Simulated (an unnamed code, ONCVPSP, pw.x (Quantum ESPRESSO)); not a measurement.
# Mo (Z = 42): does the ONCV potential hold in the solid?

molybdenum, optimised norm-conserving Vanderbilt (ONCV), made with ONCVPSP 4.0.1.1 (patched build) (PBE, scalar-relativistic). Core [Ar] 3d10, reference 4s2 4p6 4d5 5s0.75 5p0.25. Waves: 4s+5s: rc 1.60 bohr, ncon 4, nbas 8, qcut 8.7 1/bohr, 2 projectors; 4p+5p: rc 2.20 bohr, ncon 4, nbas 7, qcut 7.1 1/bohr, 2 projectors; 4d: rc 1.85 bohr, ncon 3, nbas 8, qcut 7 1/bohr, 2 projectors, debl 2.8 Ha; f scattering state at 0.31 Ha: rc 2.15 bohr, ncon 5, nbas 8, qcut 5.6 1/bohr, 1 projector. Local part: polynomial inside 1.10 bohr (lpopt 4, dvloc0 0 Ha). Core correction: none.

Crystal test: bcc Mo in pw.x 7.5, no spin, 15³ k-points, Fermi–Dirac smearing 0.01 Ry, cutoffs 70/280 Ry. The reference is all-electron LAPW (unnamed code) with the same functional, mesh and smearing; V0 and B0 come from Birch–Murnaghan fits to the pressures at five volumes. Errors are pseudo minus all-electron; Δ is the rms difference of the E(V) curves that follow from these fits, minima aligned, over ±6 % about the mean V0. Mesh and smearing are coarse, so the numbers serve the comparison and aren't converged zero-temperature values; the lattice is a test structure that the element need not adopt.

All-electron: a0 = 3.162 Å (V0 = 15.80 Å³/atom), B0 = 259.2 GPa.

Task: How far does the potential miss the all-electron equation of state?

Result: mean pressure error (GPa): -0.44; a0 (Å): 3.160; a0 error (%): -0.06; B0 error (%): +0.5; Δ (meV/atom): 1.5. Atomic configuration tests: 1 of 4 tests not solved or not reliable.

```tsv
V (Å³/atom)	P all-electron (GPa)	P pseudo (GPa)
15.012	14.82	14.34
15.407	6.93	6.47
15.802	-0.00	-0.44
16.197	-6.08	-6.51
16.592	-11.41	-11.82
```

Task: At the middle volume, how do free energy and pressure move when the wave cutoff is lowered (ecutrho kept at four times it)?

Result:

```
cutoff (Ry)  shift of F (meV/atom)  shift of P (GPa)
         32                +1793.3            -68.66
         42                 +274.8            -15.43
         56                  +12.4             -1.11
```

Input at the middle volume:

```
&control
  calculation='scf', prefix='x', pseudo_dir='./', outdir='./tmp', tstress=.true., disk_io='low'
/
&system
  ibrav=0, nat=1, ntyp=1, ecutwfc=70, ecutrho=280, nbnd=15,
  occupations='smearing', smearing='fd', degauss=0.01
/
&electrons
  conv_thr=1e-09, mixing_beta=0.4, electron_maxstep=70
/
ATOMIC_SPECIES
Mo 1.0 Mo.UPF
CELL_PARAMETERS angstrom
  -1.58082582 1.58082582 1.58082582
  1.58082582 -1.58082582 1.58082582
  1.58082582 1.58082582 -1.58082582
ATOMIC_POSITIONS crystal
Mo 0.0000 0.0000 0.0000
K_POINTS automatic
15 15 15 0 0 0
```

```bash
pw.x < Mo.scf.in > Mo.scf.out
```

Lines of the output:

```
Message from routine setup:
     using ibrav=0 with symmetry is DISCOURAGED, use correct ibrav instead
     lattice parameter (alat)  =       5.1742  a.u.
     unit-cell volume          =     106.6372 (a.u.)^3
     number of electrons       =        14.00
     number of Kohn-Sham states=           15
     kinetic-energy cutoff     =      70.0000  Ry
     charge density cutoff     =     280.0000  Ry
     scf convergence threshold =      1.0E-09
     Exchange-correlation= PBE
     number of k points=   120  Fermi-Dirac smearing, width (Ry)=  0.0100
     iteration #  1     ecut=    70.00 Ry     beta= 0.40
     total energy              =    -137.15618316 Ry
     estimated scf accuracy    <       0.15143007 Ry
     iteration #  2     ecut=    70.00 Ry     beta= 0.40
     total energy              =    -137.16494036 Ry
     estimated scf accuracy    <       0.01489417 Ry
     iteration #  3     ecut=    70.00 Ry     beta= 0.40
     total energy              =    -137.16686146 Ry
     estimated scf accuracy    <       0.00120201 Ry
     iteration #  4     ecut=    70.00 Ry     beta= 0.40
     total energy              =    -137.16692116 Ry
     estimated scf accuracy    <       0.00008788 Ry
     iteration #  5     ecut=    70.00 Ry     beta= 0.40
     total energy              =    -137.16693041 Ry
     estimated scf accuracy    <       0.00000533 Ry
     iteration #  6     ecut=    70.00 Ry     beta= 0.40
     total energy              =    -137.16693186 Ry
     estimated scf accuracy    <       0.00000082 Ry
     iteration #  7     ecut=    70.00 Ry     beta= 0.40
     total energy              =    -137.16693186 Ry
     estimated scf accuracy    <       0.00000006 Ry
     iteration #  8     ecut=    70.00 Ry     beta= 0.40
     total energy              =    -137.16693188 Ry
     estimated scf accuracy    <          1.2E-09 Ry
     iteration #  9     ecut=    70.00 Ry     beta= 0.40
     the Fermi energy is    20.9499 ev
!    total energy              =    -137.16693188 Ry
     estimated scf accuracy    <          1.6E-11 Ry
     smearing contrib. (-TS)   =      -0.00304714 Ry
     The total energy is F=E-TS. E is the sum of the following terms:
     one-electron contribution =     -20.44100872 Ry
     hartree contribution      =      18.42480212 Ry
     xc contribution           =     -15.76176006 Ry
     ewald contribution        =    -119.38591808 Ry
     convergence has been achieved in   9 iterations
          total   stress  (Ry/bohr**3)                   (kbar)     P=       -4.37
```

The run at the middle volume (120 k-points, 9 iterations) took about 44 s on one core of a shared host (Neoverse-N1, 64 threads, 124 GiB, load 59).
